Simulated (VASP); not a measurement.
# InGaP2 (P-4m2) in VASP: a series of runs, part 2 of 2

VASP 6.6.1.

**3. Dielectric tensor, PBEsol**

INCAR

```
PREC     = Accurate       # precision mode
ENCUT    = 600            # plane-wave cutoff, eV
EDIFF    = 1E-8           # SCF threshold, eV
ISMEAR   = 0              # smearing method
SIGMA    = 0.03           # smearing width, eV
LREAL    = F              # projectors in reciprocal space
LASPH    = T              # aspherical terms in the spheres
NELM     = 80             # most SCF steps
ALGO     = Normal         # electronic algorithm
ISIF     = 2              # what is computed and relaxed
LWAVE    = F              # write WAVECAR
LCHARG   = F              # write CHGCAR
GGA      = PS             # functional
LEPSILON = T              # dielectric tensor by DFPT
KPAR     = 4
```

KPOINTS

```
Automatic mesh
0
Monkhorst-Pack
  6 6 6
```

POSCAR

```
InGaP2                                  
1.0
    5.6401241382      0.0000000000      0.0000000000
    0.0000000000     -5.6401241382      0.0000000000
    0.0000000000      0.0000000000     -5.6919583811
  In              Ga              P             
     2     2     4
Direct
     1.0000000000000000    0.5000000000000000    0.5000000000000000
     0.5000000000000000    0.0000000000000000    0.5000000000000000
     0.5000000000000000    0.5000000000000000    1.0000000000000000
     0.0000000000000000    0.0000000000000000    0.0000000000000000
     0.2500000000000000    0.2500000000000000    0.2288384677451355
     0.7500000000000000    0.7500000000000000    0.2288384677451355
     0.7500000000000000    0.2500000000000000    0.7711615322548646
     0.2500000000000000    0.7500000000000000    0.7711615322548646
```

Potentials or basis: VASP PAW PBE potentials, release 64 (In_d, Ga_d, P).

On the command line:

```
$ cat potpaw_PBE.64/In_d/POTCAR potpaw_PBE.64/Ga_d/POTCAR potpaw_PBE.64/P/POTCAR > POTCAR
$ mpirun -np 4 vasp_std > vasp.out
```

OUTCAR:

```text
PREC = Accurate
   ENCUT = 600
   EDIFF = 1E-8
   ISMEAR = 0
   LREAL = F
   LASPH = T
   NELM = 80
   ISIF = 2
   GGA = PS
   LEPSILON = T

 ion  position               nearest neighbor table
   1  0.000  0.500  0.500-   5 2.52   6 2.52   7 2.52   8 2.52   2 3.99   2 3.99   2 3.99   2 3.99

   2  0.500  0.000  0.500-   5 2.52   6 2.52   7 2.52   8 2.52   1 3.99   1 3.99   1 3.99   1 3.99

   3  0.500  0.500  0.000-   5 2.38   6 2.38   7 2.38   8 2.38
   4  0.000  0.000  0.000-   5 2.38   6 2.38   7 2.38   8 2.38
   5  0.250  0.250  0.229-   3 2.38   4 2.38   1 2.52   2 2.52
   6  0.750  0.750  0.229-   3 2.38   4 2.38   1 2.52   2 2.52
   7  0.750  0.250  0.771-   3 2.38   4 2.38   1 2.52   2 2.52
   8  0.250  0.750  0.771-   3 2.38   4 2.38   1 2.52   2 2.52
[... 7 lines left out ...]
 A1 = (   5.6401241382,   0.0000000000,   0.0000000000)
 A2 = (   0.0000000000,  -5.6401241382,   0.0000000000)
 A3 = (   0.0000000000,   0.0000000000,  -5.6919583811)

Analysis of symmetry for initial positions (statically):
=====================================================================
 Subroutine PRICEL returns following result:

[... 1115 lines left out ...]
          XX          YY          ZZ          XY          YZ          ZX
  --------------------------------------------------------------------------------
  x     0.00000     0.00000     0.00000     0.00000    -0.82976     0.00000
  y     0.00000     0.00000    -0.00000     0.00000     0.00000    -0.82976
  z     0.00000     0.00000     0.00000    -0.81972     0.00000     0.00000

 BORN EFFECTIVE CHARGES (including local field effects) (in |e|, cummulative output)
 ---------------------------------------------------------------------------------
 ion    1
    1     2.31828     0.00000     0.00000
    2     0.00000     2.31828     0.00000
    3     0.00000     0.00000     2.61237
 ion    2
    1     2.31828     0.00000     0.00000
    2     0.00000     2.31828     0.00000
    3     0.00000     0.00000     2.61237
 ion    3
    1     2.45805     0.00000     0.00000
    2     0.00000     2.45805     0.00000
    3     0.00000     0.00000     2.03043
 ion    4
    1     2.45805     0.00000     0.00000
    2     0.00000     2.45805     0.00000
    3     0.00000     0.00000     2.03043
 ion    5
    1    -2.38816     0.19543     0.00000
    2     0.19543    -2.38816     0.00000
    3     0.00000     0.00000    -2.32140
 ion    6
    1    -2.38816     0.19543     0.00000
    2     0.19543    -2.38816     0.00000
    3     0.00000     0.00000    -2.32140
 ion    7
    1    -2.38816    -0.19543     0.00000
    2    -0.19543    -2.38816    -0.00000
    3     0.00000     0.00000    -2.32140
 ion    8
    1    -2.38816    -0.19543     0.00000
    2    -0.19543    -2.38816    -0.00000
    3     0.00000     0.00000    -2.32140
```

OSZICAR:

```text
N       E                     dE             d eps       ncg     rms          rms(c)
DAV:   1     0.704903180592E+03    0.70490E+03   -0.35955E+04  1623   0.241E+03
DAV:   2     0.796488622055E+02   -0.62525E+03   -0.61178E+03  1604   0.596E+02
[... 12 lines left out ...]
RMM:  27    -0.547877407123E+01    0.15705E-06   -0.23672E-05  5781   0.183E-03    0.363E-05
RMM:  28    -0.547877408676E+01   -0.15530E-07    0.32412E-06  5828   0.185E-03    0.253E-05
RMM:  29    -0.547877396739E+01    0.11936E-06   -0.24388E-05  5836   0.184E-03    0.367E-05
RMM:  30    -0.547877412534E+01   -0.15794E-06    0.11140E-05  5847   0.185E-03    0.199E-05
RMM:  31    -0.547877413711E+01   -0.11775E-07   -0.22464E-05  5892   0.185E-03    0.198E-05
RMM:  32    -0.547877426066E+01   -0.12355E-06    0.17771E-05  5896   0.186E-03    0.192E-05
RMM:  33    -0.547877418140E+01    0.79256E-07   -0.18944E-05  5896   0.185E-03    0.180E-05
```

Wall time 26 min (4 MPI ranks of Intel Xeon Platinum 8488C (Sapphire Rapids), shared host); peak memory 1.2 GiB.

What came out:

| Quantity | Value |
| --- | --- |
| Electronic dielectric tensor (diagonal) | 11.21, 11.21, 11.29 |
| Born charges (mean of the diagonal) | In +2.42; Ga +2.32; P -2.37 e |

Levels at points of the mesh, in eV from the valence-band top:
```csv
k point,band 34,band 35,band 36,band 37,band 38,band 39
"(0.08, 0.08, 0.08)",-0.86,-0.11,0.00,1.54,1.76,1.77
```

Electronic dielectric tensor:
```
11.21  0.00  0.00
 0.00 11.21  0.00
 0.00  0.00 11.29
```

Born effective charge tensors (e):
atom 1, In
```
2.32 0.00 0.00
0.00 2.32 0.00
0.00 0.00 2.61
```
atom 2, In
```
2.32 0.00 0.00
0.00 2.32 0.00
0.00 0.00 2.61
```
atom 3, Ga
```
2.46 0.00 0.00
0.00 2.46 0.00
0.00 0.00 2.03
```
atom 4, Ga
```
2.46 0.00 0.00
0.00 2.46 0.00
0.00 0.00 2.03
```
atom 5, P
```
-2.39  0.20  0.00
 0.20 -2.39  0.00
 0.00  0.00 -2.32
```
atom 6, P
```
-2.39  0.20  0.00
 0.20 -2.39  0.00
 0.00  0.00 -2.32
```
atom 7, P
```
-2.39 -0.20  0.00
-0.20 -2.39  0.00
 0.00  0.00 -2.32
```
atom 8, P
```
-2.39 -0.20  0.00
-0.20 -2.39  0.00
 0.00  0.00 -2.32
```
